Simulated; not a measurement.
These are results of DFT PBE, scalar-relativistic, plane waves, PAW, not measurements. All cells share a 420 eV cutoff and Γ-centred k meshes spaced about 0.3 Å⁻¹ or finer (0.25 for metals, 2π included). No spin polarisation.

Relaxed forms of SrIn2Te2S2:

Cell 1.

Space group C2 (No. 5). a = 12.636 Å, b = 6.011 Å, c = 6.953 Å, α = 90.00°, β = 116.53°, γ = 90.00°
```json
{"atom": "Sr", "site": "2a", "symmetry": "2", "x": "0.0000", "y": "0.9850", "z": "0.0000"}
{"atom": "In", "site": "4c", "symmetry": "1", "x": "0.1423", "y": "0.5509", "z": "0.4984"}
{"atom": "Te", "site": "4c", "symmetry": "1", "x": "0.4118", "y": "0.9864", "z": "0.1480"}
{"atom": "S", "site": "4c", "symmetry": "1", "x": "0.3412", "y": "0.4704", "z": "0.5319"}
```

Cell 2.

Space group I4/mmm (No. 139). a = 6.047 Å, b = 6.047 Å, c = 10.803 Å, α = 90.00°, β = 90.00°, γ = 90.00°
| atom | site | symmetry | x | y | z |
| --- | --- | --- | --- | --- | --- |
| Sr | 2a | 4/mmm | 0.0000 | 0.0000 | 0.0000 |
| In | 4d | -4m2 | 0.5000 | 0.0000 | 0.2500 |
| Te | 4e | 4mm | 0.0000 | 0.0000 | 0.3064 |
| S | 4c | mmm. | 0.0000 | 0.5000 | 0.0000 |

Question: Order them by Kohn–Sham gap, widest first, and say which is lowest in energy.

Answer: Gaps on the mesh: 1.58 eV for cell 1, none for cell 2. Lowest in energy is cell 1; cell 2 lies 188 meV/atom higher. The lowest form also has the widest gap. Counting S or Te atoms around In and Sr (for each partner element, those within 1.25 times its shortest distance or 1.15 times the sum of covalent radii, where it is the nearest in units of that sum or under 1.3): cell 1 (C2, 33.8 Å³/atom) has Sr 6, In 4; cell 2 (I4/mmm, 28.2 Å³/atom) has Sr 6, In 6.

Gaps are read on each cell's k mesh and can be smaller between its points; Kohn–Sham gaps at this level usually fall short of measured ones, and a small gap can close altogether. These runs have no spin–orbit coupling, which can matter for Te. With atoms moved at random, cell 1 came back. Cell 2 had no clear such test and can be a saddle point. Some types were kept out of the candidates beforehand, so the set may lack a known form.

Cost: of two of the runs behind this (PBE cell relaxation; inputs of 7 atoms), the shorter needed 1.8 min of wall time and the longer 2.4 min, on one thread of Arm Neoverse V2. Launch command: `dft run input.yaml --threads 1 --pin off --max-ram 2560MiB --backend cpu --events-out ev --progress --plain --runs-dir out`. The hosts were shared with other jobs. The program was a development build.
